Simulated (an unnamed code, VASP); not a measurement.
# Two plane-wave programs on InGaN2

The input INCAR:

```
PREC     = Accurate       # precision mode
ENCUT    = 600            # plane-wave cutoff, eV
EDIFF    = 1E-6           # SCF threshold, eV
ISMEAR   = 0              # smearing method
SIGMA    = 0.01           # smearing width, eV
LREAL    = F              # projectors in reciprocal space
LASPH    = T              # aspherical terms in the spheres
NELM     = 100            # most SCF steps
ALGO     = Normal         # electronic algorithm
ISIF     = 3              # what is computed and relaxed
LWAVE    = F              # write WAVECAR
LCHARG   = F              # write CHGCAR
GGA      = PS             # functional
IBRION   = 2              # ionic algorithm
NSW      = 100            # ionic steps
EDIFFG   = -0.002         # ionic threshold
```

Contents of KPOINTS:

```
regular mesh
0
Gamma
  12 12 4
```

File POSCAR:

```
InGaN2
1.0
    3.3540804645      0.0000000000      0.0000000000
   -1.6770402322      2.9047188886      0.0000000000
    0.0000000000      0.0000000000     10.9954531745
In Ga N
2 2 4
Direct
    0.3333333333      0.6666666667     -0.0092865195
    0.6666666667      0.3333333333      0.2607735246
    0.3333333333      0.6666666667      0.5115759847
    0.6666666667      0.3333333333      0.7415981620
    0.3333333333      0.6666666667      0.1855376477
    0.3333333333      0.6666666667      0.6886365248
    0.6666666667      0.3333333333      0.4584026907
    0.6666666667      0.3333333333      0.9167619849
```

Input for the unnamed code:

```yaml
crystal:
  lattice:
    - [3.3540804645, 0.0, 0.0]
    - [-1.6770402322, 2.9047188886, 0.0]
    - [0.0, 0.0, 10.9954531745]
  atoms:
    - { symbol: In, position: [0.3333333333, 0.6666666667, -0.0092865195] }
    - { symbol: Ga, position: [0.3333333333, 0.6666666667, 0.5115759847] }
    - { symbol: In, position: [0.6666666667, 0.3333333333, 0.2607735246] }
    - { symbol: Ga, position: [0.6666666667, 0.3333333333, 0.741598162] }
    - { symbol: "N", position: [0.3333333333, 0.6666666667, 0.1855376477] }
    - { symbol: "N", position: [0.3333333333, 0.6666666667, 0.6886365248] }
    - { symbol: "N", position: [0.6666666667, 0.3333333333, 0.4584026907] }
    - { symbol: "N", position: [0.6666666667, 0.3333333333, 0.9167619849] }
basis:
  ecutwfc: 420
kpoints:
  mp_grid: { grid: [12, 12, 4] }
hamiltonian:
  xc: pbesol
  pseudopotentials: { kind: paw, paw: { folder: soft_1 } }
scf:
  occupations: { method: gaussian, width: 0.01 }
output:
  forces: true
  stress: true
  eigenvalues: true
  write_density: true
  write_potential: true
  elf: true
  volumetric_format: npy
relax:
  adjacent_minimum: "off"
  f_tol: 0.002
  max_steps: 80
  cell: { stress_tol: 0.02 }
```

The cell comes from a database or a generator and needn't be the stable form of this composition.

Alike in both runs: task relaxation of cell and atoms; functional PBEsol; k mesh 12 × 12 × 4; occupations gaussian, width 0.01 eV; no spin polarisation.

|  | VASP | unnamed code |
| --- | --- | --- |
| version | VASP 6.6.1 | unnamed code |
| potentials or method | VASP PAW PBE potentials, release 64 (In_d, Ga_d, N) | scalar-relativistic, plane waves, PAW |
| plane-wave cutoff (eV) | 600 | 420 |
| valence electrons in the cell | 72 | 72 |

```csv
,VASP,unnamed code,unnamed code less VASP
"gap on the k mesh at the Fermi level, each at its own relaxed structure (eV)",0.21,0.21,+0.004
relaxed volume (Å³/atom),13.39,13.40,+0.007
relaxed cell length with the largest relative difference (Å),3.353,3.354,+0.0007
```

The unnamed code warned: «pseudo_functional_mismatch».

Caveats: the PAW data sets were made with another functional, which shifts forces and pressure a little (VASP); spin-orbit coupling is left out, which moves the levels of the heavy elements.

Cost of the runs:

- unnamed code: 20 s of wall time on 4 threads of an Intel Xeon 6975P-C (Granite Rapids), started by `dft run input.yaml --threads 4 --pin off --max-ram 12288MiB --backend cpu --events-out ev --progress --plain --runs-dir out`.

Each time is that of a single run on a shared host, so it is rough. The unnamed code's time covers its whole relaxation, of 5 steps. The unnamed code was a development build. These times show the scale of the cost.
